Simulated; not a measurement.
Level of theory: DFT PBE, scalar-relativistic, plane waves, PAW. Settings: cutoff 420 eV, Γ-centred meshes spaced at most about 0.3 Å⁻¹, and about 0.25 Å⁻¹ or finer for metals (2π included), Gaussian smearing. No spin polarisation.

Temperature and zero-point effects are left out.

Task: Order these relaxed structures of GeSe3 by energy, lowest first, with the energy over the lowest of them.
A.

```cif
data_structure
_symmetry_space_group_name_H-M 'I4/mmm'
_symmetry_Int_Tables_number 139
_cell_length_a 3.7747
_cell_length_b 3.7747
_cell_length_c 14.7871
_cell_angle_alpha 90.000
_cell_angle_beta 90.000
_cell_angle_gamma 90.000
_cell_volume 210.69
loop_
_atom_site_label
_atom_site_type_symbol
_atom_site_symmetry_multiplicity
_atom_site_Wyckoff_symbol
_atom_site_fract_x
_atom_site_fract_y
_atom_site_fract_z
_atom_site_occupancy
Ge1 Ge 2 a 0.00000 0.00000 0.00000 1
Se1 Se 2 b 0.50000 0.50000 0.00000 1
Se2 Se 4 d 0.50000 0.00000 0.25000 1
```

B.

```cif
data_structure
_symmetry_space_group_name_H-M 'Pm-3m'
_symmetry_Int_Tables_number 221
_cell_length_a 4.3788
_cell_length_b 4.3788
_cell_length_c 4.3788
_cell_angle_alpha 90.000
_cell_angle_beta 90.000
_cell_angle_gamma 90.000
_cell_volume 83.96
loop_
_atom_site_label
_atom_site_type_symbol
_atom_site_symmetry_multiplicity
_atom_site_Wyckoff_symbol
_atom_site_fract_x
_atom_site_fract_y
_atom_site_fract_z
_atom_site_occupancy
Ge1 Ge 1 a 0.00000 0.00000 0.00000 1
Se1 Se 3 c 0.00000 0.50000 0.50000 1
```

Result: A (0 meV/atom), B (338 meV/atom). Forms: A I4/mmm; B Pm-3m. Counting Se atoms around Ge (those within 1.25 times the shortest such distance or 1.15 times the sum of covalent radii; the shortest distance is added where it is long for a bond): A has Ge 4; B has Ge 12 from 3.1 Å. Both come from invented guesses. The lowest form computed isn't among them: it has space group P6_3/mmc (No. 194), 37.3 Å³/atom and lies 62 meV/atom below the best shown. Even the lowest of the cells shown lies +0.17 eV/atom against the elements.

Weakly bound directions are ill-defined at this level, which has no dispersion term (I4/mmm), and this can change margins and order among such cells. Cells relaxed within their symmetry can be saddle points. Some candidate types were left out of the draw beforehand, so a known form may be missing.
